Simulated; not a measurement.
## An Al vacancy in zincblende AlP, 63 atoms, charge −3

Method: DFT, PBEsol, PAW, plane waves.

Command:

```sh
dft run in.yaml --threads 7 --pin off --max-ram 13300MiB --runs-dir r --events-out ev --progress --plain
```

The input less its lattice and atoms:

```yaml
crystal:
  symmetry: { detect: false }
kpoints:
  mp_grid: { grid: [1, 1, 1], shift: [0.25, 0.25, 0.25] }
hamiltonian:
  xc: pbesol
total_charge: -3
scf:
  occupations: { method: fermi_dirac, width: 0.01 }
relax:
  f_tol: 0.03
  max_steps: 80
  escape_saddle: false
  adjacent_minimum: "off"
output:
  forces: true
  eigenvalues: true
  populations: true
  charged_corrections: { epsilon: 9.8 }
```

Start:

```xyz
63
Lattice="10.9400 0.0000 0.0000 0.0000 10.9400 0.0000 0.0000 0.0000 10.9400" Properties=species:S:1:pos:R:3 pbc="T T T"
Al    0.0183   10.9290    0.0252
Al   10.9274   10.8861    5.4559
Al   10.9326    5.4690    0.0332
Al   10.9372    5.4556    5.4685
Al    5.4713    0.0059   10.9332
Al    5.4508   10.9385    5.4532
Al    5.4566    5.4630   10.9365
Al    2.7294    2.7107   10.9091
Al    2.7260    2.7092    5.4895
Al    2.7351    8.1963   10.9284
Al    2.7236    8.2180    5.4583
Al    8.2133    2.7546   10.9189
Al    8.2402    2.7343    5.4807
Al    8.1765    8.1880    0.0002
Al    8.2096    8.2028    5.4742
Al    2.7107   10.9178    2.7217
Al    2.7451   10.9198    8.1793
Al    2.7632    5.4964    2.7687
Al    2.7187    5.4586    8.2228
Al    8.2011    0.0071    2.7482
Al    8.2091   10.9307    8.2013
Al    8.2582    5.4370    2.7456
Al    8.1916    5.4874    8.1941
Al   10.9269    2.7597    2.7620
Al    0.0248    2.7326    8.1941
Al   10.9379    8.2017    2.7608
Al    0.0521    8.2244    8.2065
Al    5.4719    2.7478    2.7546
Al    5.4657    2.7280    8.1832
Al    5.4506    8.1868    2.7419
Al    5.4742    8.2225    8.2045
P     1.3512    1.3778    1.3843
P     1.3656    1.3727    6.8192
P     1.3725    6.8759    1.3699
P     1.3904    6.8073    6.8094
P     6.8496    1.3509    1.3794
P     6.8662    1.3598    6.8399
P     6.8344    6.8418    1.3733
P     6.8329    6.7919    6.8394
P     4.1165    4.1187    1.3610
P     4.1044    4.1089    6.8117
P     4.0918    9.5802    1.3755
P     4.1209    9.5696    6.8441
P     9.5670    4.1290    1.3960
P     9.5454    4.1068    6.8774
P     9.5791    9.5656    1.3264
P     9.5809    9.5708    6.8305
P     4.1206    1.4028    4.0794
P     4.1423    1.3315    9.5939
P     4.0897    6.8204    4.1171
P     4.1254    6.7946    9.5775
P     9.6337    1.3587    4.0686
P     9.5649    1.3752    9.5673
P     9.5866    6.8597    4.1048
P     9.6100    6.8165    9.5732
P     1.3645    4.1187    4.1088
P     1.3901    4.1064    9.5641
P     1.3338    9.6129    4.0991
P     1.3578    9.5762    9.5611
P     6.8495    4.0805    4.1134
P     6.8142    4.0718    9.6112
P     6.8388    9.5533    4.1223
P     6.8313    9.5721    9.5941
```

Steps:

```
 step  energy less the first (eV)  largest force component (eV/Å)
start                       0.000                           1.204
    1                      -1.000                           0.318
    2                      -1.076                           0.053
    3                      -1.079                           0.013
```

A structure on the way, about -1.00 eV from the start:

```xyz
63
Lattice="10.9400 0.0000 0.0000 0.0000 10.9400 0.0000 0.0000 0.0000 10.9400" Properties=species:S:1:pos:R:3 pbc="T T T"
Al    0.0012   10.9272    0.0206
Al   10.9360   10.9106    5.4719
Al   10.9306    5.4769    0.0116
Al    0.0083    5.4678    5.4711
Al    5.4807    0.0047   10.9344
Al    5.4690   10.9398    5.4604
Al    5.4579    5.4639   10.9395
Al    2.7626    2.7459   10.9266
Al    2.7975    2.7847    5.5544
Al    2.7486    8.1783    0.0117
Al    2.7931    8.1384    5.4099
Al    8.1871    2.7508   10.9291
Al    8.1580    2.7914    5.4197
Al    8.1789    8.1793   10.9272
Al    8.1392    8.1313    5.5268
Al    2.7477   10.9306    2.7427
Al    2.7592   10.9384    8.1828
Al    2.8178    5.5414    2.8231
Al    2.7837    5.4003    8.1657
Al    8.1831    0.0182    2.7501
Al    8.1921   10.9322    8.1910
Al    8.1771    5.3947    2.7831
Al    8.1299    5.5348    8.1170
Al   10.9308    2.7507    2.7680
Al    0.0174    2.7496    8.1826
Al    0.0121    8.1809    2.7573
Al    0.0041    8.1926    8.2036
Al    5.5353    2.8021    2.8152
Al    5.4186    2.7905    8.1429
Al    5.4178    8.1399    2.7826
Al    5.5338    8.1410    8.1304
P     1.3748    1.3807    1.3714
P     1.3772    1.3708    6.8170
P     1.3803    6.8216    1.3803
P     1.3982    6.8270    6.8387
P     6.8220    1.3718    1.3794
P     6.8448    1.3837    6.8370
P     6.8380    6.8317    1.3832
P     6.7137    6.7092    6.7089
P     4.1165    4.1153    1.4051
P     4.2052    4.2025    6.7532
P     4.1186    9.5753    1.3725
P     4.1136    9.5482    6.8316
P     9.5711    4.1200    1.3783
P     9.5450    4.1094    6.8376
P     9.5616    9.5558    1.3672
P     9.5620    9.5561    6.8187
P     4.1162    1.4062    4.1080
P     4.1384    1.3586    9.5781
P     4.2163    6.7511    4.2095
P     4.1128    6.8219    9.5517
P     9.5914    1.3644    4.1168
P     9.5737    1.3750    9.5658
P     9.5581    6.8380    4.1050
P     9.5636    6.7997    9.5580
P     1.3933    4.1084    4.1147
P     1.3785    4.1148    9.5772
P     1.3707    9.5816    4.1237
P     1.3731    9.5630    9.5609
P     6.7688    4.2049    4.2060
P     6.8298    4.1037    9.5632
P     6.8392    9.5424    4.1126
P     6.8159    9.5565    9.5635
```

End:

```xyz
63
Lattice="10.9400 0.0000 0.0000 0.0000 10.9400 0.0000 0.0000 0.0000 10.9400" Properties=species:S:1:pos:R:3 pbc="T T T"
Al    0.0034   10.9375    0.0044
Al   10.9390   10.9301    5.4783
Al   10.9394    5.4750   10.9388
Al    0.0030    5.4674    5.4715
Al    5.4803   10.9338   10.9377
Al    5.4730   10.9354    5.4704
Al    5.4728    5.4676    0.0008
Al    2.7583    2.7518    0.0147
Al    2.8130    2.8065    5.5632
Al    2.7498    8.1907   10.9390
Al    2.7980    8.1417    5.3975
Al    8.1964    2.7432   10.9365
Al    8.1502    2.7906    5.3968
Al    8.1914    8.1854   10.9336
Al    8.1210    8.1140    5.5396
Al    2.7590    0.0101    2.7561
Al    2.7498   10.9345    8.1968
Al    2.8153    5.5554    2.8138
Al    2.7968    5.3918    8.1488
Al    8.1977   10.9355    2.7466
Al    8.1923   10.9314    8.1890
Al    8.1520    5.3901    2.7932
Al    8.1223    5.5371    8.1183
Al    0.0173    2.7511    2.7579
Al    0.0008    2.7435    8.1971
Al    0.0010    8.1916    2.7485
Al   10.9373    8.1864    8.1912
Al    5.5625    2.8094    2.8148
Al    5.3990    2.7925    8.1465
Al    5.4000    8.1437    2.7943
Al    5.5437    8.1164    8.1195
P     1.3777    1.3707    1.3760
P     1.3739    1.3677    6.8333
P     1.3759    6.8275    1.3747
P     1.3918    6.8320    6.8369
P     6.8335    1.3706    1.3737
P     6.8374    1.3858    6.8354
P     6.8391    6.8315    1.3900
P     6.6876    6.6823    6.6863
P     4.1186    4.1117    1.4031
P     4.2217    4.2175    6.7516
P     4.1135    9.5742    1.3710
P     4.1077    9.5502    6.8358
P     9.5817    4.1046    1.3701
P     9.5570    4.1010    6.8357
P     9.5703    9.5638    1.3674
P     9.5580    9.5509    6.8212
P     4.1181    1.3988    4.1172
P     4.1135    1.3681    9.5783
P     4.2249    6.7484    4.2214
P     4.1080    6.8318    9.5543
P     9.5812    1.3658    4.1118
P     9.5710    1.3619    9.5692
P     9.5567    6.8303    4.1052
P     9.5591    6.8168    9.5568
P     1.4054    4.1121    4.1173
P     1.3732    4.1072    9.5800
P     1.3749    9.5738    4.1114
P     1.3690    9.5651    9.5703
P     6.7568    4.2182    4.2217
P     6.8376    4.1028    9.5536
P     6.8380    9.5507    4.1052
P     6.8235    9.5537    9.5565
```

Self-consistency was reached.

Time: 27 s of wall time on 7 threads of a Neoverse-V2 processor, on a host shared with other runs; peak host memory 1.8 GiB.

Task: How much energy did the relaxation gain, and which atom moved most?

Result: 1.08 eV in 3 steps, from a start with small random displacements; atom 39 (P) moved 0.24 Å, the median atom 0.04 Å (drift of the whole cell removed).

The one k point has no symmetry partners, which can distort the end along one axis.
